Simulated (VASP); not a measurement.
# From an unnamed-code input to VASP: MgTe (strained zincblende)

Unnamed-code input

```yaml
crystal:
  lattice:
    - [0.0759566084, 3.2444059228, 3.2444059228]
    - [3.2444059228, 0.0759566084, 3.2444059228]
    - [3.2444059228, 3.2444059228, 0.0759566084]
  atoms:
    - { symbol: Mg, position: [0.002196225, 0.002196225, 0.002196225] }
    - { symbol: Te, position: [0.247803775, 0.247803775, 0.247803775] }
kpoints:
  mp_grid: { grid: [8, 8, 8] }
  band_path:
    path:
      - [0.0, 0.0, 0.0]
      - [-0.5, -0.5, 0.0]
      - [-0.375, -0.375, 0.25]
      - [-0.375, 0.0, 0.375]
      - [0.0, 0.0, 0.5]
      - [-0.5, -0.25, 0.25]
    npoints: 1
hamiltonian:
  xc: pbe
scf:
  occupations: { method: fermi_dirac, width: 0.02 }
  n_extra_bands: 4
output:
  forces: true
  stress: true
  eigenvalues: true
  write_density: true
  write_potential: true
  elf: true
  volumetric_format: npy
```

Which VASP files do the same job?



INCAR

```
LWAVE = .FALSE.
SIGMA = 0.02
NBANDS = 11
GGA = PE
ISIF = 2
NELM = 120
LCHARG = .TRUE.
ISMEAR = -1
LREAL = .FALSE.
PREC = Accurate
ENCUT = 520
IBRION = -1
EDIFF = 1E-7
NSW = 0
LASPH = .TRUE.
LELF = .TRUE.
```

KPOINTS

```
KPOINTS created by Atomic Simulation Environment
0
Gamma
8 8 8
0 0 0
```

KPOINTS_OPT

```
special points
6
Reciprocal
0.0000000000 0.0000000000 0.0000000000 1
-0.5000000000 -0.5000000000 0.0000000000 1
-0.3750000000 -0.3750000000 0.2500000000 1
-0.3750000000 0.0000000000 0.3750000000 1
0.0000000000 0.0000000000 0.5000000000 1
-0.5000000000 -0.2500000000 0.2500000000 1
```

POSCAR

```
Mg Te
 1.0000000000000000
     0.0759566084000000    3.2444059228000000    3.2444059228000000
     3.2444059228000000    0.0759566084000000    3.2444059228000000
     3.2444059228000000    3.2444059228000000    0.0759566084000000
 Mg  Te
   1   1
Cartesian
  0.0144177086188188  0.0144177086188188  0.0144177086188188
  1.6267744048811805  1.6267744048811805  1.6267744048811810
```

VASP ran with the recommended PBE PAW datasets (8 valence electrons in the cell). Other inputs would serve too.

```
                           unnamed     VASP
gap between bands v and c  2.43 eV  2.42 eV
         least direct gap  2.43 eV  2.42 eV
                 pressure  1.7 GPa  1.6 GPa
```

The two codes use different PAW datasets and cutoffs. VASP's cell holds 8 valence electrons and the unnamed code's 26. The unnamed code's stress includes a Pulay correction; VASP's doesn't.

The PBE single point behind this (2 atoms in its input) took 34 s of wall time on one MPI rank of Intel Xeon Platinum 8488C. Command: `mpirun -np 1 vasp_std`. The host was shared, so the time is rough.
